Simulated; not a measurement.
An input:

```yaml
crystal:
  lattice:
    - [3.1903261621, 0.0, 0.0]
    - [-1.595163081, 2.7629035027, 0.0]
    - [0.0, 0.0, 5.3484779555]
  atoms:
    - { symbol: Hg, position: [0.3333333333, 0.6666666667, 0.25] }
    - { symbol: Hg, position: [0.6666666667, 0.3333333333, 0.75] }
hamiltonian:
  xc: pbesol
  pseudopotentials:
    kind: paw
    paw:
      Hg: "pseudopotentials/Hg.paw"
basis:
  ecutwfc: 420
  fft_grid_basis: typed
kpoints:
  mp_grid: { grid: [19, 19, 10], shift: [0, 0, 0] }
magnetization:
  spin_polarized: false
scf:
  occupations: { method: fermi_dirac, width: 0.1 }
output:
  stress: true
```

Terminal output

```
Warning: the record states the generating functional pbe (its physics header spells it `PBE`), which answers neither for hamiltonian.xc's functional nor for the pbesol family's — results may be inconsistent (PPs are generated against a specific XC)
Engine: dft, aarch64-unknown-linux-gnu
Pseudopotentials: kind: paw
Pseudopotential: Hg, paw, valence charge 20, recommended cutoff 420 eV (normal) 
Functional definition: PBEsol
  exchange = pbesol_x
  correlation = pbesol_c
Crystal: 2 atoms, lattice volume = 47.144 Å³
Basis set: ecut = 420 eV, 929 PW (Γ)
Bands: 24, of which v1, the nominal top of the filled ones, is band 20 counted from 1 (19 counted from 0)
Symmetry: 24 space group operations
Space group: P63/mmc (ITA 194), of the structure as read, at distance tolerance 3.6e-5 Å
k-points: 240 of 3610
Non-local potential: Hg, projectors of the file, l = 0: 3, l = 1: 2, l = 2: 2, l = 3: 1
PAW form: soft (Blöchl's): semilocal exchange-correlation on the pseudo side does not see the compensation charge
PAW frozen core: Hg, regenerated for the run's functional, and the local potential with it (the file was generated under x = pbe(κ = 0.804, μ = 0.2195149727645171), c = pbe(β = 0.06672455060314922))
PAW one-centre angular grid: Hg, 590 points (default); XC on 64 Gauss nodes
Initial density: superposition of atomic densities (neutral atoms: chi_scale 0, normalization atom), corrected by the library's trained network
Initial wavefunctions: pseudopotential atomic-orbital guess
Functional: x = pbesol(κ = 0.804, μ = 0.12345679012345678), c = pbesol(β = 0.046)
SCF iter   1: F=—  HF=-27335.990651 eV  |F-HF|=—  |Δ(HF+E_count)|=         —  Δρ=3.61e-3  dr2=5.29e-3  ethr=1.77e-3  ⟨swp⟩=5.4  Hψ=21763  notcnv=0
SCF iter   2: F=—  HF=-27335.990215 eV  |F-HF|=—  |Δ(HF+E_count)|=   4.35e-4  Δρ=1.55e-3  dr2=8.01e-4  ethr=1.32e-5  ⟨swp⟩=2.1  Hψ=10086  notcnv=0
SCF iter   3: F=—  HF=-27335.989988 eV  |F-HF|=—  |Δ(HF+E_count)|=   2.28e-4  Δρ=4.45e-4  dr2=3.75e-5  ethr=2.00e-6  ⟨swp⟩=2.0  Hψ=8439  notcnv=0
SCF iter   4: F=—  HF=-27335.989988 eV  |F-HF|=—  |Δ(HF+E_count)|=   2.43e-7  Δρ=5.25e-5  dr2=1.08e-6  ethr=9.37e-8  ⟨swp⟩=2.4  Hψ=9533  notcnv=0
SCF iter   5: F=—  HF=-27335.989988 eV  |F-HF|=—  |Δ(HF+E_count)|=   6.38e-8  Δρ=1.85e-5  dr2=1.90e-7  ethr=2.69e-9  ⟨swp⟩=2.0  Hψ=8650  notcnv=0
SCF iter   6: F=-27335.989988 eV  HF=-27335.989988 eV  |F-HF|=2.69e-9  |Δ(HF+E_count)|=   3.56e-8  Δρ=3.88e-6  dr2=8.83e-9  ethr=2.50e-10  ⟨swp⟩=4.0  Hψ=19110  notcnv=0
SCF 1 converged in 6 iterations: F = -27335.989988 eV  dr2 = 8.83e-9
SCF converged after 6 iterations
Free energy (F): -27335.989988 eV
Harris-Foulkes:  -27335.989988 eV  (|F-HF|=2.69e-9)
Internal energy: -27335.966706 eV  (E = F + TS)
E sigma→0 (E₀):  -27335.978347 eV
Entropy (-TS):   -0.023282 eV (-11.641 meV/atom)
Fermi energy:    14.500930 eV
--- Per-component energies (eV) ---
  E_band       = -777.692424
  E_kinetic    = 1209.113551
  E_local      = -4987.282617  (includes V_loc(G=0)·N_el)
  E_nonlocal   = 152.421125
  E_hartree    = 2130.945875
  E_xc         = -438.259371
  E_vxc        = -523.825720  (∫ρ·V_xc dr)
  E_paw        = -19602.215228  (= ΣΔE_a)
  E_vpaw       = -890.007299  (= ΣTr[D̂ρ^β])
  E_aug_tail   = 0.001808  (compensation charges beyond the density's cutoff)
  E_ewald      = -5801.349152
  E_core_change = 0.657303  (= ΣΔE_core)
  E_smearing   = -0.023282  (= −TS)
  E_closure    = -0.000000  (closes the sum)
  Σ components = -27335.989988   (vs F -27335.989988, Δ=0.00e0)
--- Stress (GPa, compression-positive) ---
        0.118757      -0.000000       0.000000
       -0.000000       0.118757       0.000000
        0.000000       0.000000      -0.168701
  P = ⅓ Tr σ = 0.0229 GPa (0.229 kbar)
```

The PBEsol equation of state behind this (2 atoms in its input) took 5.2 s (wall time) on 2 threads (processor not recorded). The program was a development build.
